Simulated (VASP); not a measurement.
# SiC in VASP: how settings move the r2SCAN single point

Aim: see what changed inputs do to the r2SCAN single point of SiC built on the zincblende prototype, under -1.0 % equal strain in all directions.

Code: VASP 6.6.1. PAW datasets, plane waves. Calculated at 0 K for a non-magnetic cell.

### Step 1. The cell

The cell comes from an earlier relaxation with r2SCAN in another program.

It is cubic, F-43m (No. 216); a = 4.313 Å in the conventional setting, 10.03 Å³ an atom. Near Si stand 4 C at 1.87 Å; near C stand 4 Si at 1.87 Å.

Coordinates:

```cif
data_structure
_symmetry_space_group_name_H-M 'P 1'
_symmetry_Int_Tables_number 1
_cell_length_a 3.0494
_cell_length_b 3.0494
_cell_length_c 3.0494
_cell_angle_alpha 60.000
_cell_angle_beta 60.000
_cell_angle_gamma 60.000
_cell_volume 20.05
loop_
_atom_site_label
_atom_site_type_symbol
_atom_site_fract_x
_atom_site_fract_y
_atom_site_fract_z
_atom_site_occupancy
Si1 Si 0.00000 0.00000 0.00000 1
C1 C 0.25000 0.25000 0.25000 1
```

### Step 2. Reference

The input, INCAR:

```
ENCUT = 520.000000
SIGMA = 0.010000
EDIFF = 1.00e-07
ALGO = Normal
METAGGA = R2SCAN
PREC = Accurate
IBRION = -1
ISIF = 2
ISMEAR = 0
NBANDS = 11
NELM = 120
NSW = 0
LASPH = .TRUE.
LCHARG = .FALSE.
LWAVE = .FALSE.
LREAL = .FALSE.
```

The input, KPOINTS:

```
KPOINTS created by Atomic Simulation Environment
0
Gamma
10 10 10
0 0 0
```

The input, POSCAR:

```
Si C
 1.0000000000000000
     0.0000000000000000    2.1562718274999999    2.1562718274999999
     2.1562718274999999    0.0000000000000000    2.1562718274999999
     2.1562718274999999    2.1562718274999999    0.0000000000000000
 Si  C
   1   1
Cartesian
  0.0000000000000000  0.0000000000000000  0.0000000000000000
  1.0781359137500000  1.0781359137500000  1.0781359137500000
```

A file KPOINTS_OPT adds named points for the levels; it doesn't enter the self-consistent loop.

Potentials: the recommended PBE PAW datasets, 8 valence electrons.

Launch:

```bash
> mpirun -np 1 vasp_std
```

### Step 3. Altered input 1

Edit INCAR of step 2 so:

```diff
@@ -16 +16,3 @@
 LREAL = .FALSE.
+NELECT = 7
+BMIX = 2.0
```

KPOINTS is that of step 2.

POSCAR is that of step 2.

### Step 4. Altered input 2

Edit INCAR of step 2 so:

```diff
@@ -10,3 +10,2 @@
 NBANDS = 11
-NELM = 120
 NSW = 0
@@ -16 +15,2 @@
 LREAL = .FALSE.
+NELM = 4
```

KPOINTS is that of step 2.

POSCAR is that of step 2.

What does the calculation give? Wanted: for each run, changed; ending; energy change; pressure; electronic steps; usable.

As calculated:

| run | changed | ending | energy change (meV/atom) | pressure (GPa) | gap on the mesh (eV; negative: overlap) | electronic steps | time | usable |
| --- | --- | --- | --- | --- | --- | --- | --- | --- |
| ref. | – | converged | 0 | 7.1 | 1.70 | 13 | 22 s | yes |
| 1 | NELECT = 7, BMIX = 2 | converged | – | -82.0 | – | 14 | 24 s | no |
| 2 | NELM = 4 | not converged | – | – | – | 4 | 8.5 s | no |

Of 2 altered inputs, 1 gave no result, 1 ended normally on a faulty or unsound input.

Timing: 3 timed runs behind this (inputs of 2 atoms; 1 unconverged or failed) lasted 8.5 to 24 s of wall time each, on one MPI rank of Intel Xeon Platinum 8488C. Of these: r2SCAN single point, 22 s. The hosts were shared, so the times are rough.
